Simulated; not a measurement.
## Cs2SiF6, a known structure type with other elements, at an estimated volume

```
CELL_PARAMETERS angstrom
0.00000 4.49410 4.49410
4.49410 0.00000 4.49410
4.49410 4.49410 0.00000
ATOMIC_POSITIONS crystal
Si 0.00000 0.00000 0.00000
Cs 0.25000 0.25000 0.25000
Cs 0.75000 0.75000 0.75000
F 0.80000 0.20000 0.20000
F 0.20000 0.80000 0.20000
F 0.20000 0.80000 0.80000
F 0.80000 0.20000 0.80000
F 0.20000 0.20000 0.80000
F 0.80000 0.80000 0.20000
```

Level: PBE, no spin polarisation; 420 eV; 5×5×5 Γ-centred mesh; fermi-dirac occupations (width 0.1 eV); the program, fixed geometry.

Formation energy: -3.11 eV an atom against the elements' usual phases (free molecules for gases, crystals otherwise, with no correction for O₂ or N₂), so it is bound against them; other compounds may still compete. Relaxing would lower it.
Electronic structure: The gap is 6.81 eV, direct at the points sampled. A semilocal functional usually gives too small a gap.
Forces: The largest is on F4 (and as large on other atoms): 1.61 eV/Å, components (-1.61, 0.00, 0.00). It makes 0° with the line to a nearest neighbour, Si1 at 1.80 Å, pointing towards it.
Band edges: Within 0.7 eV of the edges, the states project mainly on F p (96 %) below the gap and on Cs s (57 %), F s (13 %) and Si s (13 %) above it.

Origin: a known structure type with other elements, at an estimated volume, so it need not be a known compound. Caveats: the exchange-correlation potential is rough where the density is thin; atoms or cell far from equilibrium.

Cost: the run behind this (9 atoms in its input) took 55 s (wall time) on one thread (processor not recorded). The program was a development build.
